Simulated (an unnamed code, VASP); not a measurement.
Two plane-wave programs on Zn2GaO2

The input INCAR:

```
SYSTEM = Zn2GaO2
  PREC = Accurate
  ENCUT = 600
  EDIFF = 1E-7
  ISMEAR = 0
  SIGMA = 0.1
  LREAL = .False.
  LASPH = .True.
  NELM = 100
  ALGO = Normal
  ISIF = 3
  LWAVE = .False.
  LCHARG = .False.
  GGA = PE
  IBRION = 2
  NSW = 100
  EDIFFG = -0.01
```

Contents of KPOINTS:

```
Automatic mesh
0
Gamma
  10 10 8
  0 0 0
```

POSCAR

```
Zn2GaO2
1.0
    3.8928653209      0.0000000000      0.0000000000
    0.0000000000      3.8928653209      0.0000000000
    0.0000000000      0.0000000000      5.2557588747
Zn Ga O
2 1 2
Direct
    0.0000000000      0.5000000000      0.0000000000
    0.5000000000      0.0000000000      0.0000000000
    0.0000000000      0.0000000000      0.5000000000
    0.5000000000      0.5000000000      0.5000000000
    0.0000000000      0.0000000000      0.0000000000
```

Input for the unnamed code:

```yaml
crystal:
  lattice:
    - [3.8928653209, 0.0, 0.0]
    - [0.0, 3.8928653209, 0.0]
    - [0.0, 0.0, 5.2557588747]
  atoms:
    - { symbol: Zn, position: [0.0, 0.5, 0.0] }
    - { symbol: Zn, position: [0.5, 0.0, 0.0] }
    - { symbol: Ga, position: [0.0, 0.0, 0.5] }
    - { symbol: O, position: [0.5, 0.5, 0.5] }
    - { symbol: O, position: [0.0, 0.0, 0.0] }
basis:
  ecutwfc: 420
kpoints:
  mp_grid: { grid: [10, 10, 8] }
hamiltonian:
  xc: pbe
scf:
  occupations: { method: gaussian, width: 0.1 }
output:
  forces: true
  stress: true
  eigenvalues: true
  write_density: true
  write_potential: true
  elf: true
  volumetric_format: npy
relax:
  adjacent_minimum: "off"
  f_tol: 0.01
  max_steps: 80
  cell: { stress_tol: 0.05 }
```

Alike in both runs: task relaxation of cell and atoms; functional PBE; k mesh 10 × 10 × 8; occupations gaussian, width 0.1 eV; no spin polarisation.

|  | VASP | unnamed code |
| --- | --- | --- |
| version | VASP 6.6.1 | unnamed code |
| potentials or method | VASP PAW PBE potentials, release 64 (Zn, Ga_d, O) | scalar-relativistic, plane waves, PAW |
| plane-wave cutoff (eV) | 600 | 420 |
| valence electrons in the cell | 49 | 49 |

```tsv
	VASP	unnamed code	unnamed code less VASP
gap on the k mesh at the Fermi level, each at its own relaxed structure (eV)	none	none	-
relaxed volume (Å³/atom)	15.83	15.86	+0.032
relaxed cell length with the largest relative difference (Å)	5.159	5.215	+0.0566
```

A gap of «none» marks a metal or a gap that the smearing closes.

Caveats: an odd number of electrons without spin polarisation forces a metal; a magnetic or distorted state may lie lower.

Cost of the runs:

|  | unnamed code | VASP |
| --- | --- | --- |
| wall time | 86 s | not given |
| run on | 1 thread | 1 core |
| processor | Arm Neoverse V1 | Intel Xeon 6975P-C (Granite Rapids) |
| launch command | `dft run input.yaml --threads 1 --pin off --max-ram 2560MiB --backend cpu --events-out ev --progress --plain --runs-dir out` | `mpirun -np 1 vasp_std > vasp.out` |

Each run was timed once on a shared host, so it is rough. The unnamed code's time covers its whole relaxation, of 5 steps. The unnamed code was a development build.
